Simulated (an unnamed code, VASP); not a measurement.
## One calculation of Co, two programs

```xyz
2
Lattice="0.0000 2.4285 2.4285 2.4285 0.0000 2.4285 2.4285 2.4285 0.0000" Properties=species:S:1:pos:R:3 pbc="T T T"
Co    0.6071    0.6071    0.6071
Co    4.2498    4.2498    4.2498
```

Alike in both runs: task single point; functional LDA; k mesh 13 × 13 × 13; occupations fermi-dirac, width 0.1 eV; no spin polarisation.

```csv
,VASP,unnamed code
version,VASP 6.6.1,unnamed code
potentials or method,"VASP PAW LDA potentials, release 64 (Co)","plane waves (420 eV) with PAW, scalar-relativistic"
plane-wave cutoff (eV),520,420
valence electrons in the cell,18,34
```

|  | VASP | unnamed code | unnamed code less VASP |
| --- | --- | --- | --- |
| pressure (GPa) | -7.2 | -6.0 | +1.26 |

The two sets of potentials don't hold the same shells in valence. The unnamed code warned: «pseudo_functional_mismatch».

Caveats: the run has no spin polarisation. Spin polarisation is off, so any magnetic state and its effect on volume and gap are missing.

Run times:

- unnamed code: 1.5 s of wall time on 2 threads of an Arm Neoverse V2, started by `dft run input.yaml --threads 2 --pin off --max-ram 5120MiB --backend cpu --events-out ev --progress --plain --runs-dir out`.

Each time is that of a single run on a host shared with other jobs, which can slow it. A run may also have computed things that aren't shown. The unnamed code was a development build.
